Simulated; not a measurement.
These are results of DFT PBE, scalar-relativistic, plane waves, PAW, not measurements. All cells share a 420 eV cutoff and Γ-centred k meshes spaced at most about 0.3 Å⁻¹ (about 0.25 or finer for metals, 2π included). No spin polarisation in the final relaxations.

Each of these unrelaxed guesses is relaxed in cell and atoms within its symmetry. A guess keeps its type if space group and coordination stay and the shape of the cell changes little (axis ratios within about 15 %, angles within 6°); the volume may change.

1. SrAg2B2

```cif
data_structure
_symmetry_space_group_name_H-M 'P-3m1'
_symmetry_Int_Tables_number 164
_cell_length_a 4.1049
_cell_length_b 4.1049
_cell_length_c 6.4055
_cell_angle_alpha 90.000
_cell_angle_beta 90.000
_cell_angle_gamma 120.000
_cell_volume 93.47
loop_
_atom_site_label
_atom_site_type_symbol
_atom_site_symmetry_multiplicity
_atom_site_Wyckoff_symbol
_atom_site_fract_x
_atom_site_fract_y
_atom_site_fract_z
_atom_site_occupancy
Sr1 Sr 1 b 0.00000 0.00000 0.50000 1
Ag1 Ag 2 d 0.33333 0.66667 0.14490 1
B1 B 2 d 0.33333 0.66667 0.75788 1
```

2. In2GaN3

```cif
data_structure
_symmetry_space_group_name_H-M 'I4/mmm'
_symmetry_Int_Tables_number 139
_cell_length_a 3.6175
_cell_length_b 3.6175
_cell_length_c 15.3476
_cell_angle_alpha 90.000
_cell_angle_beta 90.000
_cell_angle_gamma 90.000
_cell_volume 200.84
loop_
_atom_site_label
_atom_site_type_symbol
_atom_site_symmetry_multiplicity
_atom_site_Wyckoff_symbol
_atom_site_fract_x
_atom_site_fract_y
_atom_site_fract_z
_atom_site_occupancy
In1 In 4 e 0.50000 0.50000 0.33333 1
Ga1 Ga 2 b 0.50000 0.50000 0.00000 1
N1 N 2 a 0.00000 0.00000 0.00000 1
N2 N 4 e 0.00000 0.00000 0.33333 1
```

3. Ge2F

```cif
data_structure
_symmetry_space_group_name_H-M 'Fmmm'
_symmetry_Int_Tables_number 69
_cell_length_a 3.7659
_cell_length_b 3.9636
_cell_length_c 12.4681
_cell_angle_alpha 90.000
_cell_angle_beta 90.000
_cell_angle_gamma 90.000
_cell_volume 186.11
loop_
_atom_site_label
_atom_site_type_symbol
_atom_site_symmetry_multiplicity
_atom_site_Wyckoff_symbol
_atom_site_fract_x
_atom_site_fract_y
_atom_site_fract_z
_atom_site_occupancy
Ge1 Ge 8 i 0.00000 0.00000 0.34058 1
F1 F 4 a 0.00000 0.00000 0.00000 1
```

Task: Which keep their type?

Result: Guesses 1 and 2 keep their type.

| guess | kept | start group | end group | V start (Å³/atom) | V end | b/a and c/a, end over start | nearest neighbours start | nearest neighbours end |
| --- | --- | --- | --- | --- | --- | --- | --- | --- |
| 1 | yes | P-3m1 | P-3m1 | 18.7 | 18.0 | 1.00, 1.13 | Ag 4, B 4, Sr 12 | Ag 4, B 4, Sr 12 |
| 2 | yes | I4/mmm | I4/mmm | 16.7 | 12.1 | 1.00, 0.99 | Ga 6, In 6, N 6 | Ga 6, In 6, N 6 |
| 3 | no | Fmmm | Fmmm | 15.5 | 16.3 | 1.70, 1.38 | F 12, Ge 12 | F 4, Ge 2 |

Neighbours count within 15 % of an atom's shortest distance; end groups are read at 0.02 Å (0.05 Å in metals).

No dispersion correction is applied, so the spacing and binding between layers, chains or molecules are poorly described (Ge2F Fmmm). In Ge2F Fmmm an odd number of electrons in the primitive cell allows no gap without spin; a larger cell or a magnetic state could open one. Cells relaxed within their symmetry can be saddle points.

Timing: 3 of the runs behind this (PBE cell relaxation; inputs of 3 to 6 atoms) took 54 s to 16 min of wall time each, on one thread of various Arm Neoverse and Intel Xeon processors. Launch command: `dft run input.yaml --threads 1 --pin off --max-ram 2560MiB --backend cpu --events-out ev --progress --plain --runs-dir out`. The hosts were shared with other jobs. The program was a development build.
